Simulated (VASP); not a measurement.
# BeS2 in VASP: a series of runs

The runs below take BeS2 through single point, with PBE.

Program: VASP 6.6.1. These are calculated values, not measurements. Logs are shortened: lines on timing, memory, paths and dates and some standing lists are left out, and cuts for length are marked.

**1. The cell of the first run**

The cell holds a sheet with vacuum, 3 atoms: a = 2.903 Å, b = 2.903 Å, c = 29.667 Å, α = 90.00°, β = 90.00°, γ = 120.00°.

The cell was built by a generator and needn't be a form met in nature.

**2. Single point, PBE (species swapped into a sheet of the CoS2 type)**

INCAR reads:

```
ALGO = Fast ; DIPOL = 0.5 0.5 0.287
EDIFF = 1E-6 ; ENCUT = 520
GGA = PE ; IDIPOL = 3
ISIF = 2 ; ISMEAR = 0
LASPH = T ; LCHARG = F
LDIPOL = T ; LREAL = F
LWAVE = F ; NBANDS = 14
NELM = 60 ; PREC = Accurate
SIGMA = 0.1
```

KPOINTS reads:

```
k-points
0
Gamma
  18 18 1
```

POSCAR reads:

```
BeS2
1.0
    2.9034780106     -0.0000000027      0.0000000000
   -1.4517390030      2.5144857179      0.0000000000
    0.0000000000      0.0000000000     29.6674739776
Be S
1 2
Direct
    0.0000000000      0.0000000000      0.2868906682
    0.6666666667      0.3333333333      0.3371443434
    0.3333333333      0.6666666667      0.2366369930
```

Potentials or basis: VASP PAW PBE potentials, release 64 (Be, S).

On the command line:

```console
$ cat potpaw_PBE.64/Be/POTCAR potpaw_PBE.64/S/POTCAR > POTCAR
$ mpirun -np 1 vasp_std > vasp.out
```

OUTCAR:

```text
EDIFF = 1E-6
   ENCUT = 520
   GGA = PE
   ISIF = 2
   ISMEAR = 0
   LASPH = T
   LREAL = F
   NELM = 60
   PREC = Accurate

 ion  position               nearest neighbor table
   1  0.000  0.000  0.287-   2 2.24   3 2.24   2 2.24   3 2.24   2 2.24   3 2.24
   2  0.667  0.333  0.337-   1 2.24   1 2.24   1 2.24
   3  0.333  0.667  0.237-   1 2.24   1 2.24   1 2.24

  LATTYP: Found a hexagonal cell.
 ALAT       =     2.9034780106
 C/A-ratio  =    10.2179089593

  Lattice vectors:

 A1 = (   2.9034780106,  -0.0000000027,   0.0000000000)
 A2 = (  -1.4517390030,   2.5144857179,   0.0000000000)
 A3 = (   0.0000000000,   0.0000000000,  29.6674739776)

Analysis of symmetry for initial positions (statically):
=====================================================================
 Subroutine PRICEL returns:
 Original cell was already a primitive cell.

 Routine SETGRP: Setting up the symmetry group for a
 hexagonal supercell.

 Subroutine GETGRP returns: Found 12 space group operations
 (whereof  6 operations were pure point group operations)
 out of a pool of 24 trial point group operations.

The static configuration has the point symmetry C_3v.
 The point group associated with its full space group is D_3d.

Analysis of symmetry for dynamics (positions and initial velocities):
=====================================================================
 Subroutine PRICEL returns:
 Original cell was already a primitive cell.

 Routine SETGRP: Setting up the symmetry group for a
 hexagonal supercell.

 Subroutine GETGRP returns: Found 12 space group operations
 (whereof  6 operations were pure point group operations)
 out of a pool of 24 trial point group operations.

The dynamic configuration has the point symmetry C_3v.
 The point group associated with its full space group is D_3d.

 Subroutine INISYM returns: Found 12 space group operations
 (whereof  6 operations are pure point group operations),
 and found     1 'primitive' translations

----------------------------------------------------------------------------------------

                                     Primitive cell

  volume of cell :     216.5949

  direct lattice vectors                    reciprocal lattice vectors
     2.903478011 -0.000000003  0.000000000     0.344414525  0.198847818  0.000000000
    -1.451739003  2.514485718  0.000000000     0.000000000  0.397695637  0.000000000
     0.000000000  0.000000000 29.667473978     0.000000000  0.000000000  0.033706948

  length of vectors
     2.903478011  2.903478011 29.667473978     0.397695637  0.397695637  0.033706948

  position of ions in fractional coordinates (direct lattice)
     0.000000000  0.000000000  0.286890668
     0.666666667  0.333333333  0.337144343
     0.333333333  0.666666667  0.236636993

  ion indices of the primitive-cell ions
   primitive index   ion index
                 1           1
                 2           2
                 3           3

----------------------------------------------------------------------------------------

 KPOINTS: k-points

Automatic generation of k-mesh.
 Grid dimensions read from file:
 generate k-points for:   18   18    1

 Generating k-lattice:

  Cartesian coordinates                     Fractional coordinates (reciprocal lattice)
     0.019134140  0.011047101  0.000000000     0.055555556  0.000000000  0.000000000
     0.000000000  0.022094202  0.000000000     0.000000000  0.055555556  0.000000000
     0.000000000  0.000000000  0.033706948     0.000000000  0.000000000  1.000000000

  Length of vectors
     0.022094202  0.022094202  0.033706948

  Shift w.r.t. Gamma in fractional coordinates (k-lattice)
     0.000000000  0.000000000  0.000000000

 Subroutine IBZKPT returns following result:
 ===========================================

 Found     37 irreducible k-points:

 Following reciprocal coordinates:
            Coordinates               Weight
  0.000000  0.000000  0.000000      1.000000
  0.055556 -0.000000  0.000000      6.000000
  0.111111 -0.000000  0.000000      6.000000
  0.166667 -0.000000  0.000000      6.000000
  0.222222 -0.000000  0.000000      6.000000
  0.277778  0.000000  0.000000      6.000000
[... 16 lines left out ...]
  0.333333  0.111111  0.000000     12.000000
  0.388889  0.111111  0.000000     12.000000
 [... further k-points ...]
   k-points           NKPTS =     37   k-points in BZ     NKDIM =     37   number of bands    NBANDS=     14
   number of dos      NEDOS =    301   number of ions     NIONS =      3
   total plane-waves  NPLWV = 129024
   dimension x,y,z NGX =    24 NGY =   24 NGZ =  224
   dimension x,y,z NGXF=    48 NGYF=   48 NGZF=  448
   ions per type =               1   2
   NGX,Y,Z   is equivalent  to a cutoff of  13.74, 13.74, 12.55 a.u.
   NGXF,Y,Z  is equivalent  to a cutoff of  27.48, 27.48, 25.10 a.u.
 SYSTEM =  unknown system
   PREC   = accura    normal or accurate (medium, high low for compatibility)
   ISTART =      0    job   : 0-new  1-cont  2-samecut
   ICHARG =      2    charge: 1-file 2-atom 10-const
   ISPIN  =      1    spin polarized calculation?
   LNONCOLLINEAR =      F non collinear calculations
   LSORBIT =      F    spin-orbit coupling
   LASPH  =      T    aspherical Exc in radial PAW
   ENCUT  =  520.0 eV  38.22 Ry    6.18 a.u.   5.40  5.40 55.16*2*pi/ulx,y,z
   NELM   =     60;   NELMIN=  2; NELMDL= -5     # of ELM steps
   EDIFF  = 0.1E-05   stopping-criterion for ELM
   LREAL  =      F    real-space projection
   EDIFFG = 0.1E-04   stopping-criterion for IOM
   NSW    =      0    number of steps for IOM
   IBRION =     -1    ionic relax: 0-MD 1-quasi-New 2-CG
   NFREE  =      0    steps in history (QN), initial steepest desc. (CG)
   ISIF   =      2    stress and relaxation
   ISYM   =      2    0-nonsym 1-usesym 2-fastsym
   POTIM  = 0.5000    time-step for ionic-motion
   TEBEG  =    0.0;   TEEND  =   0.0 temperature during run
   PSTRESS=    0.0 pullay stress
   NELECT =      14.0000    total number of electrons
   NUPDOWN=      -1.0000    fix difference up-down
   EMIN   =  10.00;   EMAX   =-10.00  energy-range for DOS
   EFERMI =   0.00;   METHOD = LEGACY
   ISMEAR =     0;   SIGMA  =   0.10  broadening in eV -4-tet -1-fermi 0-gaus
   EFERMI_NEDOS =   21; number of points for ismear=-14 and -15
   IALGO  =     68    algorithm
   IMIX   =      4    mixing-type and parameters
     AMIX     =   0.40;   BMIX     =  1.00
     AMIX_MAG =   1.60;   BMIX_MAG =  1.00
  volume/ion in A,a.u.               =      72.20       487.22
  Fermi-wavevector in a.u.,A,eV,Ry     =   0.657004  1.241558  5.873015  0.431654
  Thomas-Fermi vector in A             =   1.728375
   LORBIT       =      0    0 simple, 1 ext, 2 COOP (PROOUT), +10 PAW based schemes
   GGA     = PE    functional components
   LHFCALC =     F    Hartree Fock is set to
   AEXX    =    0.0000 exact exchange contribution
   IVDW    =     0    specifies the selected vdW correction
   LEPSILON=     F    determine dielectric tensor
   LRPA    =     F    only Hartree local field effects (RPA)
 non-spin polarized calculation
 RMM-DIIS sequential band-by-band and
 Gauss-broadening in eV      SIGMA  =   0.10
  energy-cutoff  :      520.00
  volume of cell :      216.59
 maximum number of plane-waves:      5937
 NGX is ok and might be reduce to    24
   NGX = 11   NGY = 11   NGZ =111

 dipolmoment           0.000000      0.000000     -0.000000 electrons x Angstroem

 number of electron      14.0000002 magnetization

 dipolmoment           0.000000      0.000000      0.000002 electrons x Angstroem

 Free energy of the ion-electron system (eV)
  ---------------------------------------------------
  ext. energy  EPLUGINS =         0.00000000
  ---------------------------------------------------
  free energy    TOTEN  =       -11.99366055 eV

  energy without entropy =      -11.98944669  energy(sigma->0) =      -11.99155362

 E-fermi :  -3.7867     XC(G=0):  -2.4597

 val. band max:       -3.8004146169   @ k =   0.2778   0.1111   0.0000
 cond. band min:      -3.7354438764   @ k =   0.1667  -0.0000   0.0000
 fundamental gap:      0.0649707405
 Fermi energy:        -3.7866589750

 k-point     1 :       0.0000    0.0000    0.0000
  band No.  band energies     occupation
      1     -18.8221      2.00000
      2     -17.8252      2.00000
      3      -9.4122      2.00000
      4      -6.4337      2.00000
      5      -1.6624      0.00000
      6      -1.6624      0.00000
      7      -1.6353      0.00000
      8      -1.6353      0.00000
      9       1.1791      0.00000
     10       1.9502      0.00000
     11       2.3786      0.00000
     12       2.7561      0.00000
     13       2.9954      0.00000
     14       4.5659      0.00000

 k-point     2 :       0.0556   -0.0000    0.0000
  band No.  band energies     occupation
      1     -18.7655      2.00000
      2     -17.7689      2.00000
      3      -9.3620      2.00000
      4      -6.3866      2.00000
      5      -2.1699      0.00000
      6      -1.9084      0.00000
      7      -1.8486      0.00000
      8      -1.5803      0.00000
      9       1.2434      0.00000
     10       2.0183      0.00000
     11       2.4516      0.00000
     12       2.8279      0.00000
     13       3.0647      0.00000
     14       4.3260      0.00000
[... 343 lines left out ...]
      1     -16.2454      2.00000
      2     -15.4493      2.00000
      3      -9.1996      2.00000
      4      -8.6934      2.00000
      5      -6.9136      2.00000
      6      -5.3494      2.00000
      7      -4.7075      2.00000
      8      -4.0198      1.99902
      9       1.1016      0.00000
     10       2.5691      0.00000
     11       3.7927      0.00000
     12       4.3561      0.00000
     13       4.4267      0.00000
     14       5.3445      0.00000

 k-point    24 :       0.3889    0.1111    0.0000
  band No.  band energies     occupation
      1     -15.7775      2.00000
      2     -15.1398      2.00000
      3      -9.7740      2.00000
      4      -9.3981      2.00000
      5      -6.5705      2.00000
      6      -5.5266      2.00000
      7      -4.6760      2.00000
      8      -4.1856      2.00000
      9       0.8966      0.00000
     10       1.9944      0.00000
     11       3.8725      0.00000
     12       4.1736      0.00000
     13       4.2174      0.00000
     14       6.0172      0.00000

 [... further k-points ...]

------------------------ aborting loop because EDIFF is reached ----------------------------------------

 vacuum level on the upper side and lower side of the slab       (xc-potential included)        -0.008        -0.008

  FORCE on cell =-STRESS in cart. coord.  units (eV):
  Direction    XX          YY          ZZ          XY          YZ          ZX
  --------------------------------------------------------------------------------------
  -------------------------------------------------------------------------------------
  Total       -0.0225029     -0.0225029     -0.0271915      0.0000000     -0.0000000     -0.0000000
  in kB       -0.1664569     -0.1664569     -0.2011383      0.0000000     -0.0000000     -0.0000000
  external PRESSURE =      -0.1780173 kB  Pullay stress =       0.0000000 kB

 VOLUME and BASIS-vectors are now :
 -----------------------------------------------------------------------------
  energy-cutoff  :      520.00
  volume of cell :      216.59
      direct lattice vectors                 reciprocal lattice vectors
     2.903478011 -0.000000003  0.000000000     0.344414525  0.198847818  0.000000000
    -1.451739003  2.514485718  0.000000000     0.000000000  0.397695637  0.000000000
     0.000000000  0.000000000 29.667473978     0.000000000  0.000000000  0.033706948

 POSITION                                       TOTAL-FORCE (eV/Angst)
 -----------------------------------------------------------------------------------
      0.00000      0.00000      8.51132        -0.000000      0.000000      0.000000
      1.45174      0.83816     10.00222         0.000000     -0.000000     -0.004155
      0.00000      1.67632      7.02042        -0.000000      0.000000      0.004155
 -----------------------------------------------------------------------------------
    total drift:                               -0.000000     -0.000000      0.000024

  FREE ENERGIE OF THE ION-ELECTRON SYSTEM (eV)
  ---------------------------------------------------
  free  energy   TOTEN  =       -11.9936605463 eV

  energy  without entropy=      -11.9894466931  energy(sigma->0) =      -11.99155362

 vacuum level on the upper side and lower side of the slab         2.345         2.345
```

It took 2.2 min on 1 thread of Intel Xeon Platinum 8488C (Sapphire Rapids), shared host; peak memory 0.38 GiB.

What came out:

- Free energy: -11.9937 eV
- Largest force: 0.004 eV/Å
- Band gap on the k mesh: none (metal or under the smearing width)

Forces on the atoms (eV/Å):
```
Be   0.000  0.000  0.000
S    0.000  0.000 -0.004
S    0.000  0.000  0.004
```

**3. Single point, PBE (species swapped into a sheet of the CoS2 type)**

INCAR reads:

```
PREC     = Accurate       # precision mode
ENCUT    = 520            # plane-wave cutoff, eV
EDIFF    = 1E-6           # SCF threshold, eV
ISMEAR   = 0              # smearing method
SIGMA    = 0.1            # smearing width, eV
LREAL    = F              # projectors in reciprocal space
LASPH    = T              # aspherical terms in the spheres
NELM     = 80             # most SCF steps
ALGO     = Fast           # electronic algorithm
ISIF     = 2              # what is computed and relaxed
LWAVE    = F              # write WAVECAR
LCHARG   = F              # write CHGCAR
LDIPOL   = T            
IDIPOL   = 3            
DIPOL    = 0.5 0.5 0.304
GGA      = PE             # functional
NBANDS   = 14             # bands
```

KPOINTS reads:

```
Automatic mesh
0
Gamma
  18 18 1
```

POSCAR reads:

```
BeS2
1.0
    2.9205309052     -0.0000000027      0.0000000000
   -1.4602654503      2.5292539578      0.0000000000
    0.0000000000      0.0000000000     27.9950485200
Be S
1 2
Direct
    0.0000000000      0.0000000000      0.3040304289
    0.6666666667      0.3333333333      0.3564265064
    0.3333333333      0.6666666667      0.2516316536
```

Potentials or basis: VASP PAW PBE potentials, release 64 (Be, S).

On the command line:

```console
$ cat potpaw_PBE.64/Be/POTCAR potpaw_PBE.64/S/POTCAR > POTCAR
$ mpirun -np 1 vasp_std > vasp.out
```

Wall time 2 min (1 thread of Intel Xeon Platinum 8488C (Sapphire Rapids), shared host); peak memory 0.37 GiB.

The run converged. Its results:

```
Free energy            : -11.9877 eV
Largest force          : 0.196 eV/Å
Band gap on the k mesh : none (metal or under the smearing width)
```

Forces in eV/Å, atoms in the order of the input:
```
Be   0.000  0.000  0.000
S    0.000  0.000  0.196
S    0.000  0.000 -0.196
```

Levels at points of the mesh, in eV from the Fermi level:
```tsv
k point	band 4	band 5	band 6	band 7	band 8	band 9	band 10	band 11
(0.00, 0.00, 0.00)	-2.43	2.04	2.04	2.06	2.06	5.15	5.85	6.30
(0.50, 0.00, 0.00)	-6.03	-2.59	-0.92	-0.71	0.59	4.62	5.45	6.53
```

[end of part 1 of 2]
